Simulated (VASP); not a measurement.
## TiO: single point with PBE

TiO:

```
Ti O
1.0
     2.69161    0.00000    0.00000
     0.00000    2.69161    0.00000
     0.00000    0.00000    3.25779
Ti O
1 1
Direct
  0.00000 0.00000 0.00000
  0.00000 0.00000 0.50000
```

The cell was built by a generator and needn't be a form met in nature.

The cell isn't the ideal one: random cell by space group and Wyckoff sites (P4/mmm, No. 123).

```json
{
 "Program": "VASP 6.6.1",
 "Task": "single point",
 "Functional": "PBE",
 "Potentials or basis": "VASP PAW PBE potentials, release 64 (Ti_sv, O)",
 "Cutoff": "520 eV",
 "k mesh": "6 × 6 × 6",
 "Occupations": "gaussian, width 0.1 eV",
 "Spin": "collinear spin, typed start",
 "Starting moments": "[1.0, 0.0] μB",
 "Dipole correction": "no",
 "Further INCAR settings": "ALGO = Normal; EDIFF = 1e-07; NBANDS = 20"
}
```

- Pressure: 90.1 GPa
- Band gap on the k mesh: none (metal or under the smearing width)
- Net moment: 0.00 μB per cell
- Valence electrons inside the program's atomic spheres: Ti 11.04; O 5.26

Stress tensor (GPa, compression positive):
```
 21.95   0.00   0.00
  0.00  21.95   0.00
  0.00   0.00 226.27
```

Levels at points of the mesh, in eV from the Fermi level:
Spin up:
```
           k point  band 5  band 6  band 7  band 8  band 9  band 10  band 11  band 12  band 13  band 14
(0.00, 0.00, 0.00)  -20.07   -3.60   -2.49   -2.49   -1.56    -0.91     2.79     2.79     3.79     9.05
(0.50, 0.00, 0.00)  -19.52   -5.86   -2.18   -1.19   -0.86     0.35     2.13     3.02     4.50     5.61
(0.50, 0.50, 0.00)  -19.05   -4.81   -4.81   -2.06   -0.93     0.97     0.97     4.83     6.42    10.31
(0.00, 0.00, 0.50)  -16.94   -7.63   -4.24   -4.24   -2.65    -0.67     3.84     5.72     6.17     6.17
(0.50, 0.00, 0.50)  -16.40   -7.47   -7.43   -3.92   -0.33     2.26     3.26     5.28     6.26     7.46
(0.50, 0.50, 0.50)  -15.94   -7.25   -6.64   -6.64   -1.46     4.85     5.45     5.45     8.38     8.81
```
Spin down:
| k point | band 5 | band 6 | band 7 | band 8 | band 9 | band 10 | band 11 | band 12 | band 13 | band 14 |
| --- | --- | --- | --- | --- | --- | --- | --- | --- | --- | --- |
| (0.00, 0.00, 0.00) | -20.07 | -3.60 | -2.49 | -2.49 | -1.56 | -0.91 | 2.79 | 2.79 | 3.79 | 9.05 |
| (0.50, 0.00, 0.00) | -19.52 | -5.86 | -2.18 | -1.19 | -0.86 | 0.35 | 2.13 | 3.02 | 4.50 | 5.61 |
| (0.50, 0.50, 0.00) | -19.05 | -4.81 | -4.81 | -2.06 | -0.93 | 0.97 | 0.97 | 4.83 | 6.42 | 10.31 |
| (0.00, 0.00, 0.50) | -16.94 | -7.63 | -4.24 | -4.24 | -2.65 | -0.67 | 3.84 | 5.72 | 6.17 | 6.17 |
| (0.50, 0.00, 0.50) | -16.40 | -7.47 | -7.43 | -3.92 | -0.33 | 2.26 | 3.26 | 5.28 | 6.26 | 7.46 |
| (0.50, 0.50, 0.50) | -15.94 | -7.25 | -6.64 | -6.64 | -1.46 | 4.85 | 5.45 | 5.45 | 8.38 | 8.81 |

Wall time 14 s on 1 thread of Intel(R) Xeon(R) 6975P-C (Granite Rapids), with other jobs on the host, peak memory 0.15 GiB.

Caveat: the k mesh is coarse (spacing up to 0.39 Å⁻¹), so the values aren't converged; the pressure on the cell as given is tens of GPa; semilocal functionals often make such compounds metallic where correlation or magnetic order opens a gap, which also shifts bond lengths.
